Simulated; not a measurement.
NiHg4, a known structure type with other elements, at an estimated volume

```yaml
crystal:
  lattice:
    - [-3.04812, 3.04812, 3.04812]
    - [3.04812, -3.04812, 3.04812]
    - [3.04812, 3.04812, -3.04812]
  atoms:
    - { symbol: Ni, position: [0.00000, 0.00000, 0.00000] }
    - { symbol: Hg, position: [0.50000, 0.50000, 0.50000] }
    - { symbol: Hg, position: [0.50000, 0.00000, 0.00000] }
    - { symbol: Hg, position: [0.00000, 0.00000, 0.50000] }
    - { symbol: Hg, position: [0.00000, 0.50000, 0.00000] }
```

Single point with PBE, no spin polarisation. Cutoff 420 eV, PAW datasets, 8×8×8 Γ-centred k mesh, fermi-dirac filling (width 0.1 eV).

Q: Which element gives electrons and which takes them?

A: Bader charges in e: Ni +0.09, Hg -0.02. In the mean Ni gives up most and Hg takes most.

Q: What is the formation energy?

A: 0.00 eV an atom against the elements' usual phases (free molecules for gases, crystals otherwise, with no correction for O₂ or N₂), too near zero to call. Relaxing would lower it.

Q: What does the stress say?

A: The pressure is 2.2 GPa (compression positive), so with the atoms held at these fractions the cell would first expand.

Q: Is there a gap?

A: It is a metal, with about 1.1 states/eV a cell as the mean within 0.25 eV of the Fermi level.

Q: What do density and ELF say about some of the short contacts?

A: Ni–Hg at 2.64 Å: least valence density 0.33 e/Å³ and ELF 0.24 there. Hg–Hg at 3.05 Å: least valence density 0.21 e/Å³ and ELF 0.19 there. These are pseudo-fields; inside the PAW spheres they differ from the all-electron ones.

Origin: a known structure type with other elements, at an estimated volume, so it need not be a known compound. Caveats: no spin polarisation, so a magnetic state may lie lower.

The run behind this (5 atoms in its input) took 45 s on one thread (processor not recorded). The program was a development build.
